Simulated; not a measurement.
**How far is this CsH from the hull?**

The calculation used an electronic-structure code, DFT PBE, scalar-relativistic, plane waves, PAW. All cells share a 420 eV cutoff and Γ-centred k meshes spaced at most about 0.3 Å⁻¹ (2π included). No spin polarisation.

Formation energies are uncorrected and refer to the elements' standard structures at the same level (H₂ as a molecule).

All energies are static (0 K, no zero-point motion). With hydrogen, zero-point motion can shift formation energies by some tens of meV/atom.

The competitors are the elements and 1 reference phase of this chemical system (from databases or known types: CsH), relaxed at the same level; other known phases may be missing.

The candidate was reached from: ScGa type (Cmcm).

```yaml
crystal:
  lattice:
    - [2.05424, -6.14710, 0.00000]
    - [2.05424, 6.14710, 0.00000]
    - [0.00000, 0.00000, 4.93993]
  atoms:
    - { symbol: Cs, position: [0.12293, 0.87707, 0.25000] }
    - { symbol: Cs, position: [0.87707, 0.12293, 0.75000] }
    - { symbol: H, position: [0.37889, 0.62111, 0.25000] }
    - { symbol: H, position: [0.62111, 0.37889, 0.75000] }
```

Q: Where does it stand against these competitors?

A: Not the lowest form: another structure of the same formula lies lower. Its formation energy is -0.119 eV/atom. The lowest competing phase at this composition is this:

```tsv
phase	space group	source	share of atoms	ΔE_f (eV/atom)
CsH	Fm-3m (No. 225)	textbook type	1.0000	-0.161
```

The candidate lies 42 meV/atom above this phase. The candidate matches no cell in the subsets of the Crystallography Open Database and the Materials Project at hand. Such a margin is small enough for a metastable phase. Shaken at random and relaxed again it fell by 42 meV/atom, so it probably isn't a firm minimum.
